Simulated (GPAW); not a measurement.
# CuO (P-6m2) in GPAW: further runs, part 2 of 2

GPAW 26.7.0.

**4. Relaxation of cell and atoms, PBEint, target pressure 2 GPa, at which the enthalpy is minimised**

The input, run.py:

```python
from ase.filters import FrechetCellFilter
from ase.io import read, write
from ase.optimize import FIRE
from ase.units import GPa
from gpaw import GPAW, PW, setup_paths

setup_paths.insert(0, '.')

atoms = read('POSCAR')

calc = GPAW(mode=PW(800),
            xc='GGA_X_PBEINT+GGA_C_PBEINT',
            kpts={'size': (8, 8, 7), 'gamma': True},
            occupations={'name': 'fermi-dirac', 'width': 0.05},
            nbands=19,
            convergence={'density': 1e-06, 'energy': 1e-06, 'eigenstates': 1e-10},
            maxiter=150,
            txt='gpaw.txt')
atoms.calc = calc
opt = FIRE(FrechetCellFilter(atoms, scalar_pressure=2 * GPa), trajectory='relax.traj', logfile='-')
done = opt.run(fmax=0.02, steps=60)
calc.write('gs.gpw')
write('result.traj', atoms)
print('Converged:', done)
print('Cell:', atoms.cell.cellpar().round(4))
print('Volume:', round(atoms.get_volume(), 4))
print(atoms.get_scaled_positions().round(5))
```

The input, POSCAR:

```
CuO
1.0
    2.8363251093      0.0000000000      0.0000000000
   -1.4181625547      2.4563295981      0.0000000000
    0.0000000000      0.0000000000      2.7681127800
Cu O
1 1
Direct
    0.0000000000      0.0000000000      0.0000000000
    0.6666666667      0.3333333333      0.5000000000
```

Potentials or basis: PAW data sets generated in the run's folder for this functional, pw.

On the command line:

```console
> gpaw-setup -f GGA_X_PBEINT+GGA_C_PBEINT Cu O
> OMP_NUM_THREADS=1 python run.py
```

gpaw.txt:

```text
__  _  _
 | _ |_)|_||  |
 |__||  | ||/\| - 26.7.0

Input parameters:
  mode=PW(ecut=800.0),
  convergence={'density': 1e-06, 'energy': 1e-06, 'eigenstates': 1e-10},
  kpts=MonkhorstPack(size=(8, 8, 7), gamma=True),
  maxiter=150,
  nbands=19,
  occupations=Occupations(name='fermi-dirac', width=0.05),
  xc=XC(name='GGA_X_PBEINT+GGA_C_PBEINT')

Diagonalizing LCAO Hamiltonian
Converting LCAO to pw mode

           O

       Cu

Atoms  # Å, Bohr magnetons
|   | symbol |        x |        y |        z |    initial magnetic moments |
|---|--------|----------|----------|----------|-----------------------------|
| 0 |     Cu | 0.000000 | 0.000000 | 0.000000 | ( 0.0000,  0.0000,  0.0000) |
| 1 |      O | 1.418163 | 0.818777 | 1.384056 | ( 0.0000,  0.0000,  0.0000) |

Unit cell  # Å
| periodic |         x |        y |        z |  lengths |     angles |
|----------|-----------|----------|----------|----------|------------|
|      yes |  2.836325 | 0.000000 | 0.000000 | 2.836325 |  90.000000 |
|      yes | -1.418163 | 2.456330 | 0.000000 | 2.836325 |  90.000000 |
|      yes |  0.000000 | 0.000000 | 2.768113 | 2.768113 | 120.000000 |
[... 207 lines left out ...]
No gap
No difference between direct/indirect transitions

Stress tensor  # eV/Ang^3
|        x |        y |        z |
|----------|----------|----------|
| 0.008837 | 0.000000 | 0.000000 |
| 0.000000 | 0.008837 | 0.000000 |
| 0.000000 | 0.000000 | 0.071650 |

Forces  # eV/Ang
|        x |        y |       z |
|----------|----------|---------|
| -0.00000 | -0.00000 | 0.00000 |  # Cu   0
| -0.00000 | -0.00000 | 0.00000 |  # O    1
[... 5 lines left out ...]
       Cu

Atoms  # Å, Bohr magnetons
|   | symbol |         x |         y |        z |    initial magnetic moments |
|---|--------|-----------|-----------|----------|-----------------------------|
| 0 |     Cu | -0.000000 | -0.000000 | 0.000000 | ( 0.0000,  0.0000,  0.0000) |
| 1 |      O |  1.416706 |  0.817935 | 1.378454 | ( 0.0000,  0.0000,  0.0000) |

Unit cell  # Å
| periodic |         x |         y |        z |  lengths |     angles |
|----------|-----------|-----------|----------|----------|------------|
|      yes |  2.833411 | -0.000000 | 0.000000 | 2.833411 |  90.000000 |
|      yes | -1.416706 |  2.453806 | 0.000000 | 2.833411 |  90.000000 |
|      yes |  0.000000 |  0.000000 | 2.756907 | 2.756907 | 120.000000 |
[... 204 lines left out ...]
No gap
No difference between direct/indirect transitions

Stress tensor  # eV/Ang^3
|        x |        y |        z |
|----------|----------|----------|
| 0.003659 | 0.000000 | 0.000000 |
| 0.000000 | 0.003659 | 0.000000 |
| 0.000000 | 0.000000 | 0.061110 |

Forces  # eV/Ang
|        x |        y |       z |
|----------|----------|---------|
|  0.00000 |  0.00000 | 0.00000 |  # Cu   0
| -0.00000 | -0.00000 | 0.00000 |  # O    1
[... 224 lines left out ...]
No gap
No difference between direct/indirect transitions

Stress tensor  # eV/Ang^3
|         x |         y |        z |
|-----------|-----------|----------|
| -0.006163 | -0.000000 | 0.000000 |
| -0.000000 | -0.006163 | 0.000000 |
|  0.000000 |  0.000000 | 0.040753 |

Forces  # eV/Ang
|       x |        y |       z |
|---------|----------|---------|
| 0.00000 | -0.00000 | 0.00000 |  # Cu   0
| 0.00000 | -0.00000 | 0.00000 |  # O    1
[... 224 lines left out ...]
No gap
No difference between direct/indirect transitions

Stress tensor  # eV/Ang^3
|         x |         y |        z |
|-----------|-----------|----------|
| -0.019298 | -0.000000 | 0.000000 |
| -0.000000 | -0.019298 | 0.000000 |
|  0.000000 |  0.000000 | 0.012438 |

Forces  # eV/Ang
|       x |       y |       z |
|---------|---------|---------|
| 0.00000 | 0.00000 | 0.00000 |  # Cu   0
| 0.00000 | 0.00000 | 0.00000 |  # O    1
[... 4978 lines left out ...]
Forces  # eV/Ang
|        x |       y |       z |
|----------|---------|---------|
|  0.00000 | 0.00000 | 0.00000 |  # Cu   0
| -0.00000 | 0.00000 | 0.00000 |  # O    1

# Writing to gs.gpw (mode='')
```

stdout:

```text
Step          Energy          fmax
FIRE:    0       -9.483312        0.811261
FIRE:    1       -9.489775        0.705304
FIRE:    2       -9.498678        0.504543
FIRE:    3       -9.504762        0.232866
FIRE:    4       -9.504814        0.184599
FIRE:    5       -9.505029        0.178315
[... 17 lines left out ...]
FIRE:   23       -9.509144        0.027654
FIRE:   24       -9.509133        0.014863
Converged: True
Cell: [  2.8418   2.8418   2.6726  90.      90.     120.    ]
Volume: 18.692
[[0.      0.      0.     ]
 [0.66667 0.33333 0.5    ]]
```

What came out:

| Item | Value |
| --- | --- |
| Free energy | -9.7425 eV |
| Relaxed volume | 9.35 Å³/atom |
| Relaxed cell | a = 2.842 Å, b = 2.842 Å, c = 2.673 Å, α = 90.00°, β = 90.00°, γ = 120.00° |
| Space group after relaxing (to 0.05 Å) | P-6m2 (No. 187) |
| Energy change on relaxing (the enthalpy is what falls) | -9.4 meV/atom |
| Ionic steps | 25 |
| Pressure after relaxing | 2.0 GPa |
| Band gap on the k mesh | none (metal or under the smearing width) |

Stress tensor (GPa, compression positive):
```
2.20 0.00 0.00
0.00 2.20 0.00
0.00 0.00 1.75
```

Step by step:
```tsv
step	energy change (eV)	largest force (eV/Å)	pressure (GPa)	volume (Å³)
1	0.0000	0.0000	-4.77	19.29
2	-0.0050	0.0000	-3.65	19.17
3	-0.0114	0.0000	-1.52	18.95
4	-0.0142	0.0000	1.40	18.69
5	-0.0112	0.0000	4.51	18.43
6	-0.0116	0.0000	4.41	18.44
7	-0.0122	0.0000	4.19	18.46
8	-0.0132	0.0000	3.90	18.49
9	-0.0143	0.0000	3.52	18.53
10	-0.0155	0.0000	3.09	18.57
11	-0.0166	0.0000	2.62	18.62
12	-0.0177	0.0000	2.16	18.66
13	-0.0187	0.0000	1.71	18.71
14	-0.0195	0.0000	1.32	18.75
15	-0.0195	0.0000	1.33	18.75
16	-0.0195	0.0000	1.35	18.75
17	-0.0195	0.0000	1.39	18.75
18	-0.0194	0.0000	1.43	18.74
19	-0.0194	0.0000	1.49	18.74
20	-0.0193	0.0000	1.55	18.73
21	-0.0192	0.0000	1.62	18.73
22	-0.0191	0.0000	1.71	18.72
23	-0.0190	0.0000	1.81	18.71
24	-0.0188	0.0000	1.92	18.70
25	-0.0187	0.0000	2.05	18.69
```

Final structure:
```yaml
crystal:
  lattice:
    - [2.84184, 0.00000, 0.00000]
    - [-1.42092, 2.46111, 0.00000]
    - [0.00000, 0.00000, 2.67255]
  atoms:
    - { symbol: Cu, position: [0.00000, 0.00000, 0.00000] }
    - { symbol: O, position: [0.66667, 0.33333, 0.50000] }
```

Levels at points of the mesh, in eV from the Fermi level:
```tsv
k point	band 5	band 6	band 7	band 8	band 9	band 10	band 11	band 12	band 13	band 14
(0.00, 0.00, 0.00)	-2.47	-1.77	-1.77	-0.11	-0.11	1.19	15.46	16.19	16.19	19.70
(0.50, 0.50, 0.00)	-3.06	-1.88	-1.36	-1.25	0.34	6.08	9.00	15.52	17.33	18.50
```

Caveat: with this Cu data set, volumes or pressures lay over 1.5 % or 2 GPa off other programs in two to four cells of ten; the real-space grid changes only in steps as the cell moves; an odd number of electrons without spin polarisation forces a metal; a magnetic or distorted state may lie lower; the run has no spin polarisation; semilocal functionals often make such compounds metallic where correlation or magnetic order opens a gap, which also shifts bond lengths.

**5. Summary**

| level | potentials or basis | cell | eigensolver | optimizer | fmax | max steps | target pressure | gap on the mesh (eV) | pressure (GPa) |
| --- | --- | --- | --- | --- | --- | --- | --- | --- | --- |
| BLYP+D3 | PAW data sets generated in the run's folder for this functional, pw | relaxed to 1 GPa | davidson | BFGS | 0.05 eV/Å | 100 | 1 GPa | none | 1.0 |
| LDA | the program's PAW data sets (release 1.2.1) made for this functional, pw | relaxed | - | BFGS | 0.01 eV/Å | 60 | - | none | -0.1 |
| PBEint | PAW data sets generated in the run's folder for this functional, pw | relaxed to 2 GPa | - | FIRE | 0.02 eV/Å | 60 | 2 GPa | none | 2.0 |

Alike in all rows: task relaxation of cell and atoms; no spin polarisation; k mesh 8 × 8 × 7; cutoff (eV) 800; smearing fermi-dirac 0.05 eV.

Caveats: with this Cu data set, volumes or pressures lay over 1.5 % or 2 GPa off other programs in two to four cells of ten; the real-space grid changes only in steps as the cell moves; an odd number of electrons without spin polarisation forces a metal; a magnetic or distorted state may lie lower; the run has no spin polarisation; semilocal functionals often make such compounds metallic where correlation or magnetic order opens a gap, which also shifts bond lengths; pairwise dispersion overbinds metals, which lowers pressure and volume (some runs).

Absolute energies hang on the potentials; compare differences alone.
